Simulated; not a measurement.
A plane-wave DFT run (scalar-relativistic PAW potentials unless the input names others): input and command.

```yaml
crystal:
  lattice:
    - [3.1814675948, 0.0, 0.0]
    - [-1.5907337974, 2.7552317584, 0.0]
    - [0.0, 0.0, 6.64305339]
  atoms:
    - { symbol: Li, position: [0.3333333333, 0.6666666667, 0.25] }
    - { symbol: Li, position: [0.6666666667, 0.3333333333, 0.75] }
    - { symbol: B, position: [0.0, 0.0, 0.25] }
    - { symbol: B, position: [0.0, 0.0, 0.75] }
    - { symbol: B, position: [0.3333333333, 0.6666666667, 0.6194289464] }
    - { symbol: B, position: [0.6666666667, 0.3333333333, 0.1194289464] }
    - { symbol: B, position: [0.3333333333, 0.6666666667, 0.8805710536] }
    - { symbol: B, position: [0.6666666667, 0.3333333333, 0.3805710536] }
basis:
  ecutwfc: "520 ev"
kpoints:
  mp_grid: { grid: [12, 12, 6] }
hamiltonian:
  xc: pbe
scf:
  occupations: { method: gaussian, width: 0.1 }
  max_iter: 60
output:
  forces: true
  eigenvalues: true
  stress: true
```

```bash
dft run input.yaml --threads 1 --pin off --max-ram 2560MiB --backend cpu --events-out ev --progress --plain --runs-dir out
```

**Question.** What will the program do with this input?

**Answer.** The program refuses it, because of a cutoff in the wrong unit (basis.ecutwfc: 420 → "520 ev"). With the sound run's settings it is accepted.

Abridged log:
```
Error: YAML parse error: error: line 16 column 12: unknown unit factor `ev` — a unit is read by its exact case: `eV` is a unit here, `ev` is not
  --> <input>:16:12
   |
14 |     - { symbol: B, position: [0.6666666667, 0.3333333333, 0.3805710536] }
15 | basis:
16 |   ecutwfc: "520 ev"
   |            ^ unknown unit factor `ev` — a unit is read by its exact case: `eV` is a unit here, `ev` is not
17 | kpoints:
18 |   mp_grid: { grid: [12, 12, 6] }
   |
```